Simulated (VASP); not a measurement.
# GaN in VASP: single point with PBEsol+D3(BJ)

Aim: the single point of GaN with PBEsol+D3(BJ).

All numbers are computed with VASP 6.6.1; they aren't measurements. Logs are shortened: lines on timing, memory, paths and dates and some standing lists are left out, and cuts for length are marked.

### 1 The slab as given

The cell holds a slab with vacuum, 2 atoms: a = 3.151 Å, b = 3.151 Å, c = 21.340 Å, α = 90.00°, β = 90.00°, γ = 120.00°.

The cell was built by a generator and needn't be a form met in nature.

### 2 Single point, PBEsol+D3(BJ)

INCAR

```
SYSTEM = GaN
PREC     = Accurate       ! precision mode
ENCUT    = 520            ! plane-wave cutoff, eV
EDIFF    = 1E-6           ! SCF threshold, eV
ISMEAR   = 0              ! smearing method
SIGMA    = 0.04           ! smearing width, eV
LREAL    = .FALSE.        ! projectors in reciprocal space
LASPH    = .TRUE.         ! aspherical terms in the spheres
NELM     = 100            ! most SCF steps
ALGO     = Normal         ! electronic algorithm
ISIF     = 2              ! what is computed and relaxed
LWAVE    = .FALSE.        ! write WAVECAR
LCHARG   = .TRUE.         ! write CHGCAR
LDIPOL   = .TRUE.       
IDIPOL   = 3            
DIPOL    = 0.5 0.5 0.642
GGA      = PS             ! functional
IVDW     = 12             ! dispersion correction
LELF     = .TRUE.         ! ELF
LVHAR    = .TRUE.       
LVACPOTAV= .TRUE.       
NBANDS   = 16             ! bands
```

KPOINTS

```
Automatic mesh
0
G
  12 12 1
  0 0 0
```

POSCAR

```
GaN
1.0
    3.1512655721      0.0000000000      0.0000000000
   -1.5756327861      2.7290760395      0.0000000000
    0.0000000000      0.0000000000     21.3400000000
Ga N
1 1
Direct
    0.0000000000      0.0000000000      0.6413573337
    0.3333333333      0.6666666667      0.6429697932
```

Potentials or basis: VASP PAW PBE potentials, release 64 (Ga_d, N).

Run with:

```bash
> cat potpaw_PBE.64/Ga_d/POTCAR potpaw_PBE.64/N/POTCAR > POTCAR
> mpirun -np 1 vasp_std > vasp.out
```

OUTCAR:

```text
SYSTEM = GaN
   PREC = Accurate
   ENCUT = 520
   EDIFF = 1E-6
   ISMEAR = 0
   LREAL = .FALSE.
   LASPH = .TRUE.
   NELM = 100
   ISIF = 2
   GGA = PS
   IVDW = 12
 IVDW          = 12

 ion  position               nearest neighbor table
   1  0.000  0.000  0.641-   2 1.82   2 1.82   2 1.82
   2  0.333  0.667  0.643-   1 1.82   1 1.82   1 1.82

  LATTYP: Found a hexagonal cell.
 ALAT       =     3.1512655721
 C/A-ratio  =     6.7718824427

  Lattice vectors:

 A1 = (   3.1512655721,   0.0000000000,   0.0000000000)
 A2 = (  -1.5756327861,   2.7290760395,   0.0000000000)
 A3 = (   0.0000000000,   0.0000000000,  21.3400000000)

Analysis of symmetry for initial positions (statically):
=====================================================================
 Subroutine PRICEL returns:
 Original cell was already a primitive cell.

 Routine SETGRP: Setting up the symmetry group for a
 hexagonal supercell.

 Subroutine GETGRP returns: Found  6 space group operations
 (whereof  6 operations were pure point group operations)
 out of a pool of 24 trial point group operations.

The static configuration has the point symmetry C_3v.

Analysis of symmetry for dynamics (positions and initial velocities):
=====================================================================
 Subroutine PRICEL returns:
 Original cell was already a primitive cell.

 Routine SETGRP: Setting up the symmetry group for a
 hexagonal supercell.

 Subroutine GETGRP returns: Found  6 space group operations
 (whereof  6 operations were pure point group operations)
 out of a pool of 24 trial point group operations.

The dynamic configuration has the point symmetry C_3v.

 Subroutine INISYM returns: Found  6 space group operations
 (whereof  6 operations are pure point group operations),
 and found     1 'primitive' translations

----------------------------------------------------------------------------------------

                                     Primitive cell

  volume of cell :     183.5249

  direct lattice vectors                    reciprocal lattice vectors
     3.151265572  0.000000000  0.000000000     0.317332823  0.183212191  0.000000000
    -1.575632786  2.729076040  0.000000000     0.000000000  0.366424382  0.000000000
     0.000000000  0.000000000 21.340000000     0.000000000  0.000000000  0.046860356

  length of vectors
     3.151265572  3.151265572 21.340000000     0.366424382  0.366424382  0.046860356

  position of ions in fractional coordinates (direct lattice)
     0.000000000  0.000000000  0.641357334
     0.333333333  0.666666667  0.642969793

  ion indices of the primitive-cell ions
   primitive index   ion index
                 1           1
                 2           2

----------------------------------------------------------------------------------------

 KPOINTS: Automatic mesh

Automatic generation of k-mesh.
 Grid dimensions read from file:
 generate k-points for:   12   12    1

 Generating k-lattice:

  Cartesian coordinates                     Fractional coordinates (reciprocal lattice)
     0.026444402  0.015267683  0.000000000     0.083333333  0.000000000  0.000000000
     0.000000000  0.030535365  0.000000000     0.000000000  0.083333333  0.000000000
     0.000000000  0.000000000  0.046860356     0.000000000  0.000000000  1.000000000

  Length of vectors
     0.030535365  0.030535365  0.046860356

  Shift w.r.t. Gamma in fractional coordinates (k-lattice)
     0.000000000  0.000000000  0.000000000

 Subroutine IBZKPT returns following result:
 ===========================================

 Found     19 irreducible k-points:

 Following reciprocal coordinates:
            Coordinates               Weight
  0.000000  0.000000  0.000000      1.000000
  0.083333  0.000000  0.000000      6.000000
  0.166667  0.000000  0.000000      6.000000
  0.250000  0.000000  0.000000      6.000000
  0.333333  0.000000  0.000000      6.000000
  0.416667  0.000000  0.000000      6.000000
[... 11 lines left out ...]
  0.333333  0.250000  0.000000     12.000000
  0.333333  0.333333  0.000000      2.000000
   k-points           NKPTS =     19   k-points in BZ     NKDIM =     19   number of bands    NBANDS=     16
   number of dos      NEDOS =    301   number of ions     NIONS =      2
   total plane-waves  NPLWV =  92160
   dimension x,y,z NGX =    24 NGY =   24 NGZ =  160
   dimension x,y,z NGXF=    48 NGYF=   48 NGZF=  320
   ions per type =               1   1
   NGX,Y,Z   is equivalent  to a cutoff of  12.66, 12.66, 12.46 a.u.
   NGXF,Y,Z  is equivalent  to a cutoff of  25.32, 25.32, 24.93 a.u.
 SYSTEM =  GaN
   PREC   = accura    normal or accurate (medium, high low for compatibility)
   ISTART =      0    job   : 0-new  1-cont  2-samecut
   ICHARG =      2    charge: 1-file 2-atom 10-const
   ISPIN  =      1    spin polarized calculation?
   LNONCOLLINEAR =      F non collinear calculations
   LSORBIT =      F    spin-orbit coupling
   LASPH  =      T    aspherical Exc in radial PAW
   ENCUT  =  520.0 eV  38.22 Ry    6.18 a.u.   5.86  5.86 39.68*2*pi/ulx,y,z
   NELM   =    100;   NELMIN=  2; NELMDL= -5     # of ELM steps
   EDIFF  = 0.1E-05   stopping-criterion for ELM
   LREAL  =      F    real-space projection
   EDIFFG = 0.1E-04   stopping-criterion for IOM
   NSW    =      0    number of steps for IOM
   IBRION =     -1    ionic relax: 0-MD 1-quasi-New 2-CG
   NFREE  =      0    steps in history (QN), initial steepest desc. (CG)
   ISIF   =      2    stress and relaxation
   ISYM   =      2    0-nonsym 1-usesym 2-fastsym
   POTIM  = 0.5000    time-step for ionic-motion
   TEBEG  =    0.0;   TEEND  =   0.0 temperature during run
   PSTRESS=    0.0 pullay stress
   NELECT =      18.0000    total number of electrons
   NUPDOWN=      -1.0000    fix difference up-down
   EMIN   =  10.00;   EMAX   =-10.00  energy-range for DOS
   EFERMI =   0.00;   METHOD = LEGACY
   ISMEAR =     0;   SIGMA  =   0.04  broadening in eV -4-tet -1-fermi 0-gaus
   EFERMI_NEDOS =   21; number of points for ismear=-14 and -15
   IALGO  =     38    algorithm
   IMIX   =      4    mixing-type and parameters
     AMIX     =   0.40;   BMIX     =  1.00
     AMIX_MAG =   1.60;   BMIX_MAG =  1.00
  volume/ion in A,a.u.               =      91.76       619.24
  Fermi-wavevector in a.u.,A,eV,Ry     =   0.754977  1.426701  7.755198  0.569991
  Thomas-Fermi vector in A             =   1.852767
   LORBIT       =      0    0 simple, 1 ext, 2 COOP (PROOUT), +10 PAW based schemes
   GGA     = PS    functional components
   LHFCALC =     F    Hartree Fock is set to
   AEXX    =    0.0000 exact exchange contribution
   IVDW    =    12    specifies the selected vdW correction
   LEPSILON=     F    determine dielectric tensor
   LRPA    =     F    only Hartree local field effects (RPA)
 non-spin polarized calculation
 Gauss-broadening in eV      SIGMA  =   0.04
  energy-cutoff  :      520.00
  volume of cell :      183.52
 maximum number of plane-waves:      4986
 NGX is ok and might be reduce to    24
   NGX = 11   NGY = 11   NGZ = 79

 dipolmoment           0.000000      0.000000     -0.000000 electrons x Angstroem

 number of electron      18.0000010 magnetization

 dipolmoment           0.000000      0.000000      0.010025 electrons x Angstroem

 Free energy of the ion-electron system (eV)
  ---------------------------------------------------
  ext. energy  EPLUGINS =         0.00000000
  ---------------------------------------------------
  free energy    TOTEN  =       -12.24375315 eV

  energy without entropy =      -12.24375315  energy(sigma->0) =      -12.24375315

 E-fermi :  -3.9070     XC(G=0):  -2.0996

 val. band max:       -4.1159377839   @ k =   0.3333   0.3333   0.0000
 cond. band min:      -1.6141963679   @ k =   0.0000   0.0000   0.0000
 fundamental gap:      2.5017414159
 Fermi energy:        -3.9070307764

 k-point     1 :       0.0000    0.0000    0.0000
  band No.  band energies     occupation
      1     -19.5967      2.00000
      2     -17.4017      2.00000
      3     -17.4017      2.00000
      4     -17.0670      2.00000
      5     -17.0670      2.00000
      6     -16.4225      2.00000
[... 8 lines left out ...]
     15       3.0473      0.00000
     16       3.4020      0.00000

 k-point     2 :       0.0833    0.0000    0.0000
  band No.  band energies     occupation
      1     -19.5359      2.00000
      2     -17.4035      2.00000
      3     -17.3786      2.00000
      4     -17.0776      2.00000
      5     -17.0685      2.00000
      6     -16.3886      2.00000
[... 8 lines left out ...]
     15       3.2110      0.00000
     16       3.4741      0.00000

 k-point     3 :       0.1667    0.0000    0.0000
  band No.  band energies     occupation
      1     -19.3730      2.00000
      2     -17.4003      2.00000
      3     -17.3143      2.00000
      4     -17.1060      2.00000
      5     -17.0725      2.00000
      6     -16.2806      2.00000
[... 8 lines left out ...]
     15       3.6548      0.00000
     16       3.6899      0.00000

 k-point     4 :       0.2500    0.0000    0.0000
  band No.  band energies     occupation
      1     -19.1645      2.00000
      2     -17.3752      2.00000
      3     -17.2240      2.00000
      4     -17.1436      2.00000
      5     -17.0778      2.00000
      6     -16.0787      2.00000
[... 8 lines left out ...]
     15       4.0411      0.00000
     16       4.2246      0.00000

 k-point     5 :       0.3333    0.0000    0.0000
  band No.  band energies     occupation
      1     -18.9835      2.00000
      2     -17.3256      2.00000
      3     -17.1799      2.00000
      4     -17.1315      2.00000
      5     -17.0818      2.00000
      6     -15.7665      2.00000
[... 8 lines left out ...]
     15       4.6936      0.00000
     16       4.7745      0.00000

 k-point     6 :       0.4167    0.0000    0.0000
  band No.  band energies     occupation
      1     -18.8749      2.00000
      2     -17.2769      2.00000
      3     -17.2055      2.00000
      4     -17.0914      2.00000
      5     -17.0549      2.00000
      6     -15.4083      2.00000
[... 8 lines left out ...]
     15       5.5488      0.00000
     16       5.6830      0.00000
[... 172 lines left out ...]
 k-point    16 :       0.4167    0.1667    0.0000
  band No.  band energies     occupation
      1     -18.7892      2.00000
      2     -17.2959      2.00000
      3     -17.2058      2.00000
      4     -17.1098      2.00000
      5     -17.0336      2.00000
      6     -15.0392      2.00000
[... 8 lines left out ...]
     15       6.6487      0.00000
     16       6.7742      0.00000

 k-point    17 :       0.2500    0.2500    0.0000
  band No.  band energies     occupation
      1     -18.8123      2.00000
      2     -17.3336      2.00000
      3     -17.1929      2.00000
      4     -17.1137      2.00000
      5     -17.0504      2.00000
      6     -15.2110      2.00000
[... 8 lines left out ...]
     15       5.6863      0.00000
     16       5.8091      0.00000

 k-point    18 :       0.3333    0.2500    0.0000
  band No.  band energies     occupation
      1     -18.7589      2.00000
      2     -17.3162      2.00000
      3     -17.1974      2.00000
      4     -17.1235      2.00000
      5     -17.0380      2.00000
      6     -14.9257      2.00000
[... 8 lines left out ...]
     15       6.6005      0.00000
     16       6.7037      0.00000

 k-point    19 :       0.3333    0.3333    0.0000
  band No.  band energies     occupation
      1     -18.7366      2.00000
      2     -17.3168      2.00000
      3     -17.1943      2.00000
      4     -17.1319      2.00000
      5     -17.0383      2.00000
      6     -14.8058      2.00000
[... 8 lines left out ...]
     15       7.4289      0.00000
     16       7.7471      0.00000

------------------------ aborting loop because EDIFF is reached ----------------------------------------

 Edisp (eV)   -0.13361

 E8    (eV) :    -0.0872

  FORCE on cell =-STRESS in cart. coord.  units (eV):
  Direction    XX          YY          ZZ          XY          YZ          ZX
  --------------------------------------------------------------------------------------
  -------------------------------------------------------------------------------------
  Total       0.88659     0.88659    -0.02257    -0.00000     0.00000     0.00000
  in kB       7.73997     7.73997    -0.19704    -0.00000     0.00000     0.00000
  external pressure =        5.09 kB  Pullay stress =        0.00 kB

 VOLUME and BASIS-vectors are now :
 -----------------------------------------------------------------------------
  energy-cutoff  :      520.00
  volume of cell :      183.52
      direct lattice vectors                 reciprocal lattice vectors
     3.151265572  0.000000000  0.000000000     0.317332823  0.183212191  0.000000000
    -1.575632786  2.729076040  0.000000000     0.000000000  0.366424382  0.000000000
     0.000000000  0.000000000 21.340000000     0.000000000  0.000000000  0.046860356

 POSITION                                       TOTAL-FORCE (eV/Angst)
 -----------------------------------------------------------------------------------
      0.00000      0.00000     13.68657        -0.000000      0.000000      0.124725
     -0.00000      1.81938     13.72098         0.000000     -0.000000     -0.124725
 -----------------------------------------------------------------------------------
    total drift:                                0.000005     -0.000002      0.001047

  FREE ENERGIE OF THE ION-ELECTRON SYSTEM (eV)
  ---------------------------------------------------
  free  energy   TOTEN  =       -12.3773629399 eV

  energy  without entropy=      -12.3773629399  energy(sigma->0) =      -12.37736294

 vacuum level on the upper side and lower side of the slab         1.368         1.158
```

Wall time 78 s (1 thread of Intel Xeon Platinum 8259CL at 2.50GHz (Skylake/Cascade Lake), shared host); peak memory 0.3 GiB.

What came out:

```
Free energy                            : -12.3774 eV
Largest force                          : 0.125 eV/Å
Band gap on the k mesh                 : 2.50 eV, indirect (least direct gap 2.67 eV)
Dispersion energy per atom             : -0.067 eV
Ionisation potential of the upper face : 5.48 eV
```

Forces in eV/Å, atoms in the order of the input:
```
Ga   0.000  0.000  0.125
N    0.000  0.000 -0.125
```

Caveat: the PAW data sets were made with another functional, which shifts forces and pressure a little. A hybrid or GW would open this gap; PBEsol tends to underestimate it.
